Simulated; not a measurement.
## LaTe (CsCl-type structure)

The computed numbers are results of PBE, scalar-relativistic (no spin polarisation) in a plane-wave PAW code at 420 eV, 10×10×10 k-mesh, Gaussian smearing of 0.05 eV; PAW files: the program's generated set soft_2.

```
La Te
1.0
     3.93839    0.00000    0.00000
     0.00000    3.93839    0.00000
     0.00000    0.00000    3.93839
La Te
1 1
Direct
  0.00000 0.00000 0.00000
  0.50000 0.50000 0.50000
```

The start was a prototype's sites filled with these elements. The Crystallography Open Database lists the compound in space group Fm-3m (rock salt), so this is a trial structure.

The run above is the reference. The same cell was run again with other input settings; several of them aren't fit for production, so the rows show the settings' effect and aren't properties of the material.

| keys changed | outcome | ΔE (meV/atom) | P (GPa) | gap on the mesh (eV) | cell moment (μB) | largest force component (eV/Å) | SCF iterations | rough core-seconds | new warnings |
| --- | --- | --- | --- | --- | --- | --- | --- | --- | --- |
| none (reference) | converged | 0.0 | -0.1 | metal | – | 0.000 | – | – | – |
| scf.n_extra_bands: 8; hamiltonian.pseudopotentials: {"kind": "paw", "source": "jth"} | converged | – | 0.2 | metal | – | 0.000 | 8 | 3 | cutoff below recommended; radial quadrature taken |
| hamiltonian.xc: "pbe" → "rpbe" | converged | – | 1.6 | metal | – | 0.000 | 6 | 3 | – |
| scf.occupations.width: 0.05 → 0.2; accuracy: "low" | converged | -1.2 | 0.0 | metal | – | 0.000 | 6 | 3 | – |
| scf.mixing.algorithm: "broyden"; scf.mixing.beta: 0.9; scf.mixing.ndim: 8 | converged | 0.0 | -0.1 | metal | – | 0.000 | 6 | 3 | – |
| scf.lower_state_search: "standard" | converged | 0.0 | -0.1 | metal | – | 0.000 | 6 | 3 | – |

These changes also left energy (to 0.1 meV/atom), pressure, gap, moment and forces as in the reference: scf.lower_state_search: "light" | scf.eigensolver.kind: "davidson".

ΔE is the energy with the smearing extrapolated to zero. It is left out where the change alters the Hamiltonian or the spin treatment. The varied runs start from atomic densities (corrected by the program's trained start where that serves), with the default search for lower states unless a row changes it.

(1) What happens with these changes: basis.ecutrho_ratio: 4 → 9; scf.occupations.method: "gaussian" → "cold"; scf.occupations.width: 0.05 → 0.15; scf.mixing.preconditioner: "kerker_dos"?

Answer:

(1) outcome converged, ΔE (meV/atom) -0.3, P (GPa) -0.1, gap on the mesh (eV) metal, largest force component (eV/Å) 0.000, SCF iterations 6, rough core-seconds 3.

Changing scf.eigensolver.kind only steers the path to self-consistency, so the energy stays within 0.5 meV/atom.

Other pseudopotential files need their own cutoff; where it is too low, pressure and moments show the cutoff and not the files.

1 further run (cut off, refused for memory, with changed atoms or starts, or in doubt) is left out.

Of the reference: Spin–orbit coupling, which matters for such heavy elements, is left out. The cell is a metal with an odd number of electrons, and spin polarisation wasn't tried.

Hardware used for the timed runs behind this: 2 threads of Arm Neoverse V2. The hosts were shared with other jobs. The program was a development build.
